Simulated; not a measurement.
**Vibrational response of LuAs**

Method: DFT PBE, scalar-relativistic, plane waves, PAW. Cutoff 420 eV, 16×16×16 k-points (Γ-centred), Gaussian smearing of 0.10 eV. No spin polarisation. Phonons by linear response, acoustic sum rule imposed.

Equilibrium structure at this level:
```
CELL_PARAMETERS angstrom
0.00000 2.84843 2.84843
2.84843 0.00000 2.84843
2.84843 2.84843 0.00000
ATOMIC_POSITIONS crystal
Lu 0.50000 0.50000 0.50000
As 0.00000 0.00000 0.00000
```

The cell was found from a structure generator's guess, not taken from experiment. In a metal, frequencies depend on the k mesh and the smearing, soft modes most.

(1) Is this structure stable against zone-centre distortions?

(2) List the optical modes at Γ (i marks imaginary ones).

## Answers

(1) Yes, at Γ: no optical mode is imaginary. Strains and other wave vectors aren't tested by this run.

(2)
```
frequency (meV)  degeneracy
           20.2           3
```

The PBE phonon run behind this needed 61 s of wall time on 3 threads of Intel Xeon Platinum 8259CL (Skylake/Cascade Lake), with a peak memory of 1.4 GiB. The host was shared, so the time is rough. The program was a development build.
